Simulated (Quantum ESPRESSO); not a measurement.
# SiS2 (P-3m1) in Quantum ESPRESSO: reference runs

Aim: a first look at SiS2 with PBE, on the cell as given.

Program: Quantum ESPRESSO 7.5. These are calculated values, not measurements. Logs are shortened: lines on timing, memory, paths and dates and some standing lists are left out, and cuts for length are marked.

## (1) The structure

Symmetry: P-3m1, No. 164, trigonal system. The conventional cell has a = 3.385 Å, b = 3.385 Å, c = 6.170 Å, α = 90.00°, β = 90.00°, γ = 120.00°. Around Si (site symmetry -3m) lie 6 S at 2.48 Å. S (site symmetry 3m) has 3 Si at 2.48 Å as nearest neighbours.

The cell was built by a generator and needn't be a form met in nature.

## (2) Single point, PBE

Contents of pw.in:

```
&CONTROL
  calculation = 'scf'
  prefix = 'pwscf'
  outdir = './tmp'
  pseudo_dir = './pseudo'
  tprnfor = .true.
  tstress = .true.
  disk_io = 'nowf'
/
&SYSTEM
  ibrav = 0
  nat = 3
  ntyp = 2
  ecutwfc = 55
  ecutrho = 440
  nbnd = 14
  occupations = 'smearing'
  smearing = 'fd'
  degauss = 0.00367493
/
&ELECTRONS
  conv_thr = 6d-10
  electron_maxstep = 120
  mixing_beta = 0.5
/
ATOMIC_SPECIES
Si    28.0850 Si.pbe-n-rrkjus_psl.1.0.0.UPF
S     32.0600 s_pbe_v1.4.uspp.F.UPF
CELL_PARAMETERS angstrom
   3.3854614900    0.0000000000    0.0000000000
  -1.6927307400    2.9318956500    0.0000000000
   0.0000000000    0.0000000000    6.1697547300
ATOMIC_POSITIONS crystal
Si     0.0000000000    0.0000000000    0.0000000000
S      0.3333333300    0.6666666700    0.2465124100
S      0.6666666700    0.3333333300    0.7534875900
K_POINTS automatic
9 9 5 0 0 0
```

Potentials or basis: SSSP 1.3 efficiency PBE.

The run is started by

```
$ OMP_NUM_THREADS=1 pw.x -in pw.in > pw.out
```

pw.out:

```text
This program is part of the open-source Quantum ESPRESSO suite
     for quantum simulation of materials; please cite
[... 9 lines left out ...]
     --------------------
     sticks:   dense  smooth     PW     G-vecs:    dense   smooth      PW
     Sum        1237     625    187                64433    22651    3697

     Using Slab Decomposition

     bravais-lattice index     =            0
     lattice parameter (alat)  =       6.3976  a.u.
     unit-cell volume          =     413.2672 (a.u.)^3
     number of atoms/cell      =            3
     number of atomic types    =            2
     number of electrons       =        16.00
     number of Kohn-Sham states=           14
     kinetic-energy cutoff     =      55.0000  Ry
     charge density cutoff     =     440.0000  Ry
     scf convergence threshold =      6.0E-10
     mixing beta               =       0.5000
     number of iterations used =            8  plain     mixing
     Exchange-correlation=  SLA  PW   PBX  PBC
                           (   1   4   3   4   0   0   0)

     celldm(1)=   6.397595  celldm(2)=   0.000000  celldm(3)=   0.000000
     celldm(4)=   0.000000  celldm(5)=   0.000000  celldm(6)=   0.000000

     crystal axes: (cart. coord. in units of alat)
               a(1) = (   1.000000   0.000000   0.000000 )
               a(2) = (  -0.500000   0.866025   0.000000 )
               a(3) = (   0.000000   0.000000   1.822426 )

     reciprocal axes: (cart. coord. in units 2 pi/alat)
               b(1) = (  1.000000  0.577350 -0.000000 )
               b(2) = (  0.000000  1.154701  0.000000 )
               b(3) = (  0.000000 -0.000000  0.548719 )

     PseudoPot. # 1 for Si read from file:
     Si.pbe-n-rrkjus_psl.1.0.0.UPF
     Pseudo is Ultrasoft + core correction, Zval =  4.0
     Generated using "atomic" code by A. Dal Corso  v.5.1
     Using radial grid of 1141 points,  6 beta functions with:
                l(1) =   0
                l(2) =   0
                l(3) =   1
                l(4) =   1
                l(5) =   2
                l(6) =   2
     Q(r) pseudized with 0 coefficients

     PseudoPot. # 2 for S  read from file:
     s_pbe_v1.4.uspp.F.UPF
     Pseudo is Ultrasoft + core correction, Zval =  6.0
     Generated by new atomic code, or converted to UPF format
     Using radial grid of  907 points,  6 beta functions with:
                l(1) =   0
                l(2) =   0
                l(3) =   1
                l(4) =   1
                l(5) =   2
                l(6) =   2
     Q(r) pseudized with  8 coefficients,  rinner =    1.300   1.300   1.300
                                                       1.300   1.300

     atomic species   valence    mass     pseudopotential
     Si                4.00    28.08500     Si( 1.00)
     S                 6.00    32.06000     S ( 1.00)

     12 Sym. Ops., with inversion, found

   Cartesian axes

     site n.     atom                  positions (alat units)
         1        Si     tau(   1) = (   0.0000000   0.0000000   0.0000000  )
         2        S      tau(   2) = (  -0.0000000   0.5773503   0.4492507  )
         3        S      tau(   3) = (   0.5000000   0.2886751   1.3731758  )

     number of k points=    50  Fermi-Dirac smearing, width (Ry)=  0.0037
                       cart. coord. in units 2pi/alat
        k(    1) = (   0.0000000   0.0000000   0.0000000), wk =   0.0049383
        k(    2) = (   0.0000000   0.0000000   0.1097438), wk =   0.0098765
        k(    3) = (   0.0000000   0.0000000   0.2194876), wk =   0.0098765
        k(    4) = (   0.0000000   0.1283001   0.0000000), wk =   0.0296296
        k(    5) = (   0.0000000   0.1283001   0.1097438), wk =   0.0296296
        k(    6) = (   0.0000000   0.1283001   0.2194876), wk =   0.0296296
[... 42 lines left out ...]
        k(   49) = (  -0.2222222   0.5132002  -0.1097438), wk =   0.0592593
        k(   50) = (  -0.2222222   0.5132002  -0.2194876), wk =   0.0592593

     Dense  grid:    64433 G-vectors     FFT dimensions: (  45,  45,  80)

     Smooth grid:    22651 G-vectors     FFT dimensions: (  32,  32,  60)

     Initial potential from superposition of free atoms

     starting charge      15.9994, renormalised to      16.0000
     Starting wfcs are   12 randomized atomic wfcs +    2 random wfcs

     Self-consistent Calculation

     iteration #  1     ecut=    55.00 Ry     beta= 0.50
     Davidson diagonalization with overlap
     ethr =  1.00E-02,  avg # of iterations =  7.1

     Threshold (ethr) on eigenvalues was too large:
     Diagonalizing with lowered threshold

     Davidson diagonalization with overlap
     ethr =  4.36E-04,  avg # of iterations =  1.9

     total energy              =     -59.67575859 Ry
     estimated scf accuracy    <       0.06959975 Ry

     iteration #  2     ecut=    55.00 Ry     beta= 0.50
     Davidson diagonalization with overlap
     ethr =  4.35E-04,  avg # of iterations =  1.9

     total energy              =     -59.68339078 Ry
     estimated scf accuracy    <       0.02000275 Ry

     iteration #  3     ecut=    55.00 Ry     beta= 0.50
     Davidson diagonalization with overlap
     ethr =  1.25E-04,  avg # of iterations =  3.1

     total energy              =     -59.68772042 Ry
     estimated scf accuracy    <       0.00522677 Ry

     iteration #  4     ecut=    55.00 Ry     beta= 0.50
     Davidson diagonalization with overlap
     ethr =  3.27E-05,  avg # of iterations =  3.2

     total energy              =     -59.68841104 Ry
     estimated scf accuracy    <       0.00032508 Ry

     iteration #  5     ecut=    55.00 Ry     beta= 0.50
     Davidson diagonalization with overlap
     c_bands:  1 eigenvalues not converged
     ethr =  2.03E-06,  avg # of iterations =  6.0

     total energy              =     -59.68844992 Ry
     estimated scf accuracy    <       0.00002053 Ry

     iteration #  6     ecut=    55.00 Ry     beta= 0.50
     Davidson diagonalization with overlap
     ethr =  1.28E-07,  avg # of iterations =  3.1

     total energy              =     -59.68845939 Ry
     estimated scf accuracy    <       0.00000126 Ry

     iteration #  7     ecut=    55.00 Ry     beta= 0.50
     Davidson diagonalization with overlap
     ethr =  7.90E-09,  avg # of iterations =  3.8

     total energy              =     -59.68846008 Ry
     estimated scf accuracy    <       0.00000003 Ry

     iteration #  8     ecut=    55.00 Ry     beta= 0.50
     Davidson diagonalization with overlap
     ethr =  1.87E-10,  avg # of iterations =  3.9

     total energy              =     -59.68846010 Ry
     estimated scf accuracy    <       0.00000002 Ry

     iteration #  9     ecut=    55.00 Ry     beta= 0.50
     Davidson diagonalization with overlap
     ethr =  1.39E-10,  avg # of iterations =  2.0

     total energy              =     -59.68846010 Ry
     estimated scf accuracy    <          2.1E-09 Ry

     iteration # 10     ecut=    55.00 Ry     beta= 0.50
     Davidson diagonalization with overlap
     ethr =  1.31E-11,  avg # of iterations =  1.9

     End of self-consistent calculation

          k = 0.0000 0.0000 0.0000 (  2877 PWs)   bands (ev):

    -9.1523  -7.2785  -1.4465   4.2286   4.9276   4.9276   4.9513   4.9513
     7.2805   9.5435   9.9362   9.9362  12.0038  13.7620

          k = 0.0000 0.0000 0.1097 (  2859 PWs)   bands (ev):

    -9.1090  -7.3807  -1.1691   3.5765   4.9110   4.9110   4.9758   4.9758
     7.7641   9.5197   9.8814   9.8814  12.2379  13.6812

          k = 0.0000 0.0000 0.2195 (  2824 PWs)   bands (ev):

    -9.0294  -7.5500  -0.6144   2.6103   4.8991   4.8991   5.0004   5.0004
     8.3473   9.4650   9.7963   9.7963  12.7020  13.5626

          k = 0.0000 0.1283 0.0000 (  2869 PWs)   bands (ev):

    -8.9914  -7.1687  -1.3423   3.5544   4.1170   4.3427   4.4833   5.1748
     7.8869   9.4895  10.1495  10.2948  12.4070  13.2037

          k = 0.0000 0.1283 0.1097 (  2854 PWs)   bands (ev):

    -8.9485  -7.2674  -1.0884   3.4270   3.8324   4.3784   4.3849   5.1147
     8.0273   9.7846  10.1983  10.2845  12.3606  13.2469

          k = 0.0000 0.1283 0.2195 (  2858 PWs)   bands (ev):

    -8.8694  -7.4321  -0.5841   2.7003   3.7151   4.4051   4.4162   5.0818
     8.2136  10.0084  10.1288  10.4359  12.4895  13.2023

          k = 0.0000 0.2566 0.0000 (  2855 PWs)   bands (ev):

    -8.5256  -6.8763  -1.1396   1.7183   2.9108   3.6673   4.2991   5.0320
     7.5650   9.5160  10.4685  10.8693  11.6138  14.1237

          k = 0.0000 0.2566 0.1097 (  2861 PWs)   bands (ev):

    -8.4849  -6.9614  -1.0027   1.8944   2.9521   3.7073   3.7831   4.9555
     7.3060  10.0493  10.6151  11.2638  11.5857  14.1067

          k = 0.0000 0.2566 0.2195 (  2864 PWs)   bands (ev):

    -8.4076  -7.1105  -0.6868   1.9937   2.9302   3.2112   3.7556   4.8759
     7.3068  10.4353  10.6603  11.1589  11.6051  14.0818

          k = 0.0000 0.3849 0.0000 (  2857 PWs)   bands (ev):

    -7.8211  -6.5411  -1.3807   0.5842   1.8493   3.1344   4.0359   4.7685
     6.6804   9.6101  10.5211  10.5397  11.0453  14.6934

          k = 0.0000 0.3849 0.1097 (  2857 PWs)   bands (ev):

    -7.7869  -6.5959  -1.4480   0.7795   2.0286   3.1714   3.7401   4.6886
     6.3874   9.8418  10.7084  10.7473  11.3212  13.9642

          k = 0.0000 0.3849 0.2195 (  2845 PWs)   bands (ev):

    -7.7157  -6.7105  -1.3814   0.6972   2.5000   3.2261   3.3401   4.5827
     6.3398  10.2469  10.2973  10.8775  10.9004  14.7784

          k = 0.0000 0.5132 0.0000 (  2843 PWs)   bands (ev):

    -7.0731  -6.4545  -2.0598   0.1116   1.7658   2.8487   3.5027   4.5926
     6.2210   9.4280  10.1616  10.4554  11.0824  15.0055

          k = 0.0000 0.5132 0.1097 (  2839 PWs)   bands (ev):

    -7.0535  -6.4685  -2.1401   0.0697   2.0534   2.8827   3.5380   4.5160
     5.9565   9.5323  10.3285  10.6354  10.7006  14.5295
[... 133 lines left out ...]
    -7.7794  -6.6141  -1.2624   0.4345   1.9213   3.1607   4.1126   4.7154
     6.7320   9.5566  10.1204  10.5858  10.8611  15.7764

          k = 0.0000 0.3849-0.2195 (  2845 PWs)   bands (ev):

    -7.7099  -6.7226  -1.2681   0.5017   2.2995   3.2185   3.6750   4.5998
     6.5894   9.5793  10.2187  10.8165  10.9111  15.8587

          k = 0.0000 0.5132-0.1097 (  2839 PWs)   bands (ev):

    -7.0367  -6.4951  -2.0577  -0.0486   1.9337   2.8795   3.7544   4.5244
     6.0854   9.5040   9.9348  10.5671  10.5962  15.3479

          k = 0.0000 0.5132-0.2195 (  2840 PWs)   bands (ev):

    -6.9860  -6.5430  -2.1336  -0.1710   2.3965   2.9378   3.8023   4.4030
     5.8850   9.2654   9.8276  10.4117  10.8817  15.2066

          k =-0.1111 0.3208-0.1097 (  2853 PWs)   bands (ev):

    -8.0477  -6.7199  -1.0254   1.0072   2.0079   3.0770   4.1799   4.3475
     7.5258   9.6292  10.6684  10.7897  11.5531  13.7675

          k =-0.1111 0.3208-0.2195 (  2851 PWs)   bands (ev):

    -7.9743  -6.8471  -0.9121   1.1082   2.2825   2.8603   3.9188   4.1993
     7.4745   9.7539  10.7566  11.0060  11.5446  13.9386

          k =-0.1111 0.4491-0.1097 (  2841 PWs)   bands (ev):

    -7.3021  -6.4557  -1.7060   0.2165   1.8658   2.3727   3.9343   4.0786
     6.8113   9.7498  10.3969  10.5546  11.0947  15.3442

          k =-0.1111 0.4491-0.2195 (  2843 PWs)   bands (ev):

    -7.2420  -6.5314  -1.7500   0.1703   2.2133   2.3168   3.9449   4.0242
     6.7480   9.3761  10.4515  10.8016  10.9844  14.8154

          k =-0.2222 0.5132-0.1097 (  2827 PWs)   bands (ev):

    -6.7640  -6.3450  -2.0945   0.3414   1.3046   1.7678   3.2521   3.8231
     6.7917   9.9131  10.6799  11.4395  12.2438  14.7093

          k =-0.2222 0.5132-0.2195 (  2839 PWs)   bands (ev):

    -6.7238  -6.3810  -2.1012   0.2235   1.1365   1.7325   3.7020   4.0604
     7.0528   9.3409  10.0549  11.1505  12.4871  14.3552

     the Fermi energy is     5.4978 ev

!    total energy              =     -59.68846010 Ry
     estimated scf accuracy    <          4.4E-11 Ry
     smearing contrib. (-TS)   =      -0.00000788 Ry
     internal energy E=F+TS    =     -59.68845223 Ry

     The total energy is F=E-TS. E is the sum of the following terms:
     one-electron contribution =       2.14782390 Ry
     hartree contribution      =       6.52244827 Ry
     xc contribution           =     -22.86088340 Ry
     ewald contribution        =     -45.49784099 Ry

     convergence has been achieved in  10 iterations

     Forces acting on atoms (cartesian axes, Ry/au):

     atom    1 type  1   force =     0.00000000    0.00000000    0.00000000
     atom    2 type  2   force =    -0.00000000   -0.00000000   -0.10404685
     atom    3 type  2   force =    -0.00000000   -0.00000000    0.10404685

     Total force =     0.147144     Total SCF correction =     0.000017

     Computing stress (Cartesian axis) and pressure

          total   stress  (Ry/bohr**3)                   (kbar)     P=     -113.75
  -0.00049454   0.00000000   0.00000000          -72.75        0.00        0.00
   0.00000000  -0.00049454   0.00000000            0.00      -72.75        0.00
   0.00000000   0.00000000  -0.00133059            0.00        0.00     -195.74

=------------------------------------------------------------------------------=
   JOB DONE.
=------------------------------------------------------------------------------=
```

Wall time 31 s (1 thread of Intel Xeon Platinum 8488C (Sapphire Rapids), shared host); peak memory 0.29 GiB.

Results:

| Property | Result |
| --- | --- |
| Free energy | -812.1029 eV |
| Pressure | -11.4 GPa |
| Largest force | 2.675 eV/Å |
| Band gap on the k mesh | 0.59 eV, indirect (least direct gap 1.37 eV) |

Forces on the atoms (eV/Å):
```
Si   0.000  0.000  0.000
S    0.000  0.000 -2.675
S    0.000  0.000  2.675
```

Stress tensor (GPa, compression positive):
```
 -7.27   0.00   0.00
  0.00  -7.27   0.00
  0.00   0.00 -19.57
```

Caveat: an odd mesh through Γ misses points on the zone boundary, where band edges often lie; this functional lacks dispersion, which binds the layers, so the pressure and a relaxed spacing across them are unreliable; forces of over 1 eV/Å show positions far from the minimum, so gaps and moduli don't describe the material at rest.
